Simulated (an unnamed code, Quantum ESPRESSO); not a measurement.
# Mode couplings of BeCo in the Bh ordering in a second program, part 3 of 6

Each step names its level of theory.

So far, highest frequency, solved or plainly interpolated (cm⁻¹): step 4 (phonons and couplings with ph.x: Fermi–Dirac smearing of …) 591. The relaxed cell has a = 2.441, c = 3.525 Å (conventional setting).

The structure was built from a prototype and need not be the compound's stable phase.

### 5. Ground state with pw.x

Level of this step: DFT PBE, scalar-relativistic, plane waves, GBRV ultrasoft pseudopotentials (Quantum ESPRESSO).

ph.x needs a tightly converged ground state on the same k mesh; the cell is that of the step before.

File pw.in:

```
 &control
    calculation='scf',
    prefix='x',
    outdir='./tmp',
    pseudo_dir='./pseudo',
    tprnfor=.true.,
    tstress=.true.,
 /
 &system
    ibrav=0,
    nat=2,
    ntyp=2,
    ecutwfc=25.0,
    ecutrho=200.0,
    occupations='smearing',
    smearing='fd',
    degauss=0.00734986,
    nbnd=20,
    nspin=2,
    starting_magnetization(1)=-0.003,
    starting_magnetization(2)=0.008,
 /
 &electrons
    conv_thr=1.0d-11,
    mixing_beta=0.5,
 /
ATOMIC_SPECIES
 Be      9.0122  Be.upf
 Co     58.9332  Co.upf
CELL_PARAMETERS angstrom
     2.440619312    0.000002951    0.000000000
    -1.220312211    2.113636850    0.000000000
     0.000000000    0.000000000    3.525262950
ATOMIC_POSITIONS crystal
 Be     0.333333333   0.666666667   0.250000000
 Co     0.666666667   0.333333333   0.750000000
K_POINTS automatic
 10 10 6 0 0 0
```

On the command line:

```
$ OMP_NUM_THREADS=1 mpirun -n 4 pw.x -nk 4 -in pw.in > pw.x.log
```

The log of the run:

```text
[banner, memory and clock lines left out]
Program PWSCF v.7.5

     Message from routine setup:
     using ibrav=0 with symmetry is DISCOURAGED, use correct ibrav instead

     G-vector sticks info

     bravais-lattice index     =            0
     lattice parameter (alat)  =       4.6121  a.u.
     unit-cell volume          =     122.7210 (a.u.)^3
     number of atoms/cell      =            2
     number of atomic types    =            2
     number of electrons       =        21.00
     number of Kohn-Sham states=           20
     kinetic-energy cutoff     =      25.0000  Ry
     charge density cutoff     =     200.0000  Ry
     scf convergence threshold =      1.0E-11
     mixing beta               =       0.5000
     number of iterations used =            8  plain     mixing
     Exchange-correlation= SLA  PW   PBE  PBE
                           (   1   4   3   4   0   0   0)

     celldm(1)=   4.612102  celldm(2)=   0.000000  celldm(3)=   0.000000
     celldm(4)=   0.000000  celldm(5)=   0.000000  celldm(6)=   0.000000

     crystal axes: (cart. coord. in units of alat)
               a(1) = (   1.000000   0.000001   0.000000 )
               a(2) = (  -0.500001   0.866025   0.000000 )
               a(3) = (   0.000000   0.000000   1.444413 )

     reciprocal axes: (cart. coord. in units 2 pi/alat)
               b(1) = (  0.999999  0.577351 -0.000000 )
               b(2) = ( -0.000001  1.154701  0.000000 )
               b(3) = (  0.000000 -0.000000  0.692323 )

     PseudoPot. # 1 for Be read from file:
     ./pseudo/Be.upf
     Pseudo is Ultrasoft, Zval =  4.0
     Using radial grid of  769 points,  6 beta functions with:
                l(1) =   0
                l(2) =   0
                l(3) =   0
                l(4) =   1
                l(5) =   1
                l(6) =   2
     Q(r) pseudized with 10 coefficients,  rinner =    1.000   1.000   1.000
                                                       1.000   1.000

     PseudoPot. # 2 for Co read from file:
     ./pseudo/Co.upf
     Pseudo is Ultrasoft + core correction, Zval = 17.0
     Using radial grid of  863 points,  6 beta functions with:
                l(1) =   0
                l(2) =   0
                l(3) =   1
                l(4) =   1
                l(5) =   2
                l(6) =   2
     Q(r) pseudized with  8 coefficients,  rinner =    1.200   1.200   1.200
                                                       1.200   1.200

     atomic species   valence    mass     pseudopotential
     Be                4.00     9.01220     Be( 1.00)
     Co               17.00    58.93320     Co( 1.00)

     Starting magnetic structure
     atomic species   magnetization
     Be             -0.003
     Co              0.008

      6 Sym. Ops. (no inversion) found ( 3 have fractional translation)

   Cartesian axes

     site n.     atom                  positions (alat units)
         1        Be     tau(   1) = (  -0.0000007   0.5773503   0.3611033  )
         2        Co     tau(   2) = (   0.4999997   0.2886757   1.0833100  )

     number of k points=    72  Fermi-Dirac smearing, width (Ry)=  0.0073
                       cart. coord. in units 2pi/alat
        k(    1) = (   0.0000000   0.0000000   0.0000000), wk =   0.0016667
        k(    2) = (   0.0000000   0.0000000   0.1153871), wk =   0.0033333
        k(    3) = (   0.0000000   0.0000000   0.2307742), wk =   0.0033333
        k(    4) = (   0.0000000   0.0000000  -0.3461613), wk =   0.0016667
        k(    5) = (  -0.0000001   0.1154701   0.0000000), wk =   0.0100000
        k(    6) = (  -0.0000001   0.1154701   0.1153871), wk =   0.0200000
        k(    7) = (  -0.0000001   0.1154701   0.2307742), wk =   0.0200000
        k(    8) = (  -0.0000001   0.1154701  -0.3461613), wk =   0.0100000
        k(    9) = (  -0.0000003   0.2309401   0.0000000), wk =   0.0100000
        k(   10) = (  -0.0000003   0.2309401   0.1153871), wk =   0.0200000
        k(   11) = (  -0.0000003   0.2309401   0.2307742), wk =   0.0200000
        k(   12) = (  -0.0000003   0.2309401  -0.3461613), wk =   0.0100000
        k(   13) = (  -0.0000004   0.3464102   0.0000000), wk =   0.0100000
        k(   14) = (  -0.0000004   0.3464102   0.1153871), wk =   0.0200000
        k(   15) = (  -0.0000004   0.3464102   0.2307742), wk =   0.0200000
        k(   16) = (  -0.0000004   0.3464102  -0.3461613), wk =   0.0100000
[...]
k(   65) = (   0.2000006  -0.4618800   0.0000000), wk =   0.0100000
        k(   66) = (   0.2000006  -0.4618800   0.1153871), wk =   0.0200000
        k(   67) = (   0.2000006  -0.4618800   0.2307742), wk =   0.0200000
        k(   68) = (   0.2000006  -0.4618800  -0.3461613), wk =   0.0100000
        k(   69) = (   0.2999994   0.5196156   0.0000000), wk =   0.0100000
        k(   70) = (   0.2999994   0.5196156   0.1153871), wk =   0.0200000
        k(   71) = (   0.2999994   0.5196156   0.2307742), wk =   0.0200000
        k(   72) = (   0.2999994   0.5196156  -0.3461613), wk =   0.0100000

     Dense  grid:     5903 G-vectors     FFT dimensions: (  24,  24,  30)

     Smooth grid:     2091 G-vectors     FFT dimensions: (  15,  15,  24)

     Check: negative core charge=   -0.000043
     Generating pointlists ...
     new r_m :   0.3814 (alat units)  1.7591 (a.u.) for type    1
     new r_m :   0.3814 (alat units)  1.7591 (a.u.) for type    2

     Initial potential from superposition of free atoms

     starting charge      19.9998, renormalised to      21.0000
     Starting wfcs are   18 randomized atomic wfcs +    2 random wfcs

     Self-consistent Calculation

     iteration #  1     ecut=    25.00 Ry     beta= 0.50
     Davidson diagonalization with overlap
     ethr =  1.00E-02,  avg # of iterations =  4.2

     total energy              =    -319.00702066 Ry
     estimated scf accuracy    <      13.66270685 Ry

     total magnetization       =     0.06 Bohr mag/cell
     absolute magnetization    =     0.07 Bohr mag/cell

     iteration #  2     ecut=    25.00 Ry     beta= 0.50
     Davidson diagonalization with overlap
     ethr =  1.00E-02,  avg # of iterations =  2.3

     total energy              =    -325.55765250 Ry
     estimated scf accuracy    <      22.02743737 Ry

     total magnetization       =     0.01 Bohr mag/cell
     absolute magnetization    =     0.01 Bohr mag/cell

     iteration #  3     ecut=    25.00 Ry     beta= 0.50
     Davidson diagonalization with overlap
     ethr =  1.00E-02,  avg # of iterations =  2.0

     total energy              =    -326.74125640 Ry
     estimated scf accuracy    <       3.21862282 Ry

     total magnetization       =     0.02 Bohr mag/cell
     absolute magnetization    =     0.02 Bohr mag/cell

     iteration #  4     ecut=    25.00 Ry     beta= 0.50
     Davidson diagonalization with overlap
     ethr =  1.00E-02,  avg # of iterations =  1.0

     total energy              =    -326.60958255 Ry
     estimated scf accuracy    <       2.32019162 Ry

     total magnetization       =     0.03 Bohr mag/cell
     absolute magnetization    =     0.04 Bohr mag/cell

     iteration #  5     ecut=    25.00 Ry     beta= 0.50
     Davidson diagonalization with overlap
     ethr =  1.00E-02,  avg # of iterations =  1.0

     total energy              =    -326.17645136 Ry
     estimated scf accuracy    <       1.67152321 Ry

     total magnetization       =     0.05 Bohr mag/cell
     absolute magnetization    =     0.06 Bohr mag/cell

     iteration #  6     ecut=    25.00 Ry     beta= 0.50
     Davidson diagonalization with overlap
     ethr =  7.96E-03,  avg # of iterations =  1.0

     total energy              =    -326.41074114 Ry
     estimated scf accuracy    <       0.06967109 Ry

     total magnetization       =     0.07 Bohr mag/cell
     absolute magnetization    =     0.09 Bohr mag/cell

     iteration #  7     ecut=    25.00 Ry     beta= 0.50
     Davidson diagonalization with overlap
     ethr =  3.32E-04,  avg # of iterations =  1.4

     total energy              =    -326.41384820 Ry
     estimated scf accuracy    <       0.01536358 Ry

     total magnetization       =     0.06 Bohr mag/cell
     absolute magnetization    =     0.08 Bohr mag/cell

     iteration #  8     ecut=    25.00 Ry     beta= 0.50
     Davidson diagonalization with overlap
     ethr =  7.32E-05,  avg # of iterations =  1.2

     total energy              =    -326.40827238 Ry
     estimated scf accuracy    <       0.02405524 Ry

     total magnetization       =     0.05 Bohr mag/cell
     absolute magnetization    =     0.07 Bohr mag/cell

     iteration #  9     ecut=    25.00 Ry     beta= 0.50
     Davidson diagonalization with overlap
     ethr =  7.32E-05,  avg # of iterations =  1.0

     total energy              =    -326.41130148 Ry
     estimated scf accuracy    <       0.00036375 Ry

     total magnetization       =     0.03 Bohr mag/cell
     absolute magnetization    =     0.05 Bohr mag/cell

     iteration # 10     ecut=    25.00 Ry     beta= 0.50
     Davidson diagonalization with overlap
     ethr =  1.73E-06,  avg # of iterations =  2.0

     total energy              =    -326.41117661 Ry
     estimated scf accuracy    <       0.00253291 Ry

     total magnetization       =     0.02 Bohr mag/cell
     absolute magnetization    =     0.04 Bohr mag/cell

     iteration # 11     ecut=    25.00 Ry     beta= 0.50
     Davidson diagonalization with overlap
     ethr =  1.73E-06,  avg # of iterations =  1.0

     total energy              =    -326.41109232 Ry
     estimated scf accuracy    <       0.00068452 Ry

     total magnetization       =     0.02 Bohr mag/cell
     absolute magnetization    =     0.03 Bohr mag/cell

     iteration # 12     ecut=    25.00 Ry     beta= 0.50
     Davidson diagonalization with overlap
     ethr =  1.73E-06,  avg # of iterations =  1.0

     total energy              =    -326.41116197 Ry
     estimated scf accuracy    <       0.00000112 Ry

     total magnetization       =     0.01 Bohr mag/cell
     absolute magnetization    =     0.01 Bohr mag/cell

     iteration # 13     ecut=    25.00 Ry     beta= 0.50
     Davidson diagonalization with overlap
     ethr =  5.31E-09,  avg # of iterations =  2.0

     total energy              =    -326.41116521 Ry
     estimated scf accuracy    <       0.00000049 Ry

     total magnetization       =    -0.00 Bohr mag/cell
     absolute magnetization    =     0.00 Bohr mag/cell

     iteration # 14     ecut=    25.00 Ry     beta= 0.50
     Davidson diagonalization with overlap
     ethr =  2.31E-09,  avg # of iterations =  1.0

     total energy              =    -326.41116540 Ry
     estimated scf accuracy    <       0.00000002 Ry

     total magnetization       =     0.00 Bohr mag/cell
     absolute magnetization    =     0.00 Bohr mag/cell

     iteration # 15     ecut=    25.00 Ry     beta= 0.50
     Davidson diagonalization with overlap
     ethr =  1.16E-10,  avg # of iterations =  1.7

     total energy              =    -326.41116546 Ry
     estimated scf accuracy    <          7.4E-10 Ry

     total magnetization       =     0.00 Bohr mag/cell
     absolute magnetization    =     0.00 Bohr mag/cell

     iteration # 16     ecut=    25.00 Ry     beta= 0.50
     Davidson diagonalization with overlap
     ethr =  3.50E-12,  avg # of iterations =  1.3

     total energy              =    -326.41116546 Ry
     estimated scf accuracy    <          2.3E-10 Ry

     total magnetization       =     0.00 Bohr mag/cell
     absolute magnetization    =     0.00 Bohr mag/cell

     iteration # 17     ecut=    25.00 Ry     beta= 0.50
     Davidson diagonalization with overlap
     ethr =  1.11E-12,  avg # of iterations =  2.0

     Magnetic moment per site  (integrated on atomic sphere of radius R)
     atom   1 (R=0.381)  charge=  3.1120  magn=  0.0000
     atom   2 (R=0.381)  charge= 15.2033  magn= -0.0000

     End of self-consistent calculation

     Number of k-points >= 100: set verbosity='high' to print the bands.

     the Fermi energy is    14.2199 ev

!    total energy              =    -326.41116547 Ry
     estimated scf accuracy    <          2.4E-12 Ry
     smearing contrib. (-TS)   =      -0.00309725 Ry
     internal energy E=F+TS    =    -326.40806821 Ry

     The total energy is F=E-TS. E is the sum of the following terms:
     one-electron contribution =    -210.19147613 Ry
     hartree contribution      =     111.18599213 Ry
     xc contribution           =     -37.62340116 Ry
     ewald contribution        =    -189.77918305 Ry

     total magnetization       =    -0.00 Bohr mag/cell
     absolute magnetization    =     0.00 Bohr mag/cell

     convergence has been achieved in  17 iterations

     Forces acting on atoms (cartesian axes, Ry/au):

     atom    1 type  1   force =     0.00000000   -0.00000000   -0.00000000
     atom    2 type  2   force =    -0.00000000    0.00000000   -0.00000000

     Total force =     0.000000     Total SCF correction =     0.000000

     Computing stress (Cartesian axis) and pressure

          total   stress  (Ry/bohr**3)                   (kbar)     P=    -2509.25
  -0.01677289   0.00000000  -0.00000000        -2467.38        0.00       -0.00
   0.00000000  -0.01677289   0.00000000            0.00    -2467.38        0.00
   0.00000000  -0.00000000  -0.01762673            0.00       -0.00    -2592.98

     XML data file, charge density, pseudopotentials, collected wavefunctions
```

Numbers from this step:

```
pressure : -250.9 GPa
```

With these potentials, mesh and smearing the cell is at -251 GPa; at this low cutoff most of that is Pulay stress.

(Continued in part 4 of 6.)

[Logs are printed without paths, hosts, clocks, repeated set-up lines and the standing remarks that a program may print on its own settings, such as how far it seeks lower states.]

[Hosts, paths, dates, database ids (printed as entryN), source tags and the programs' standing remarks are cut or masked in the printed files.]
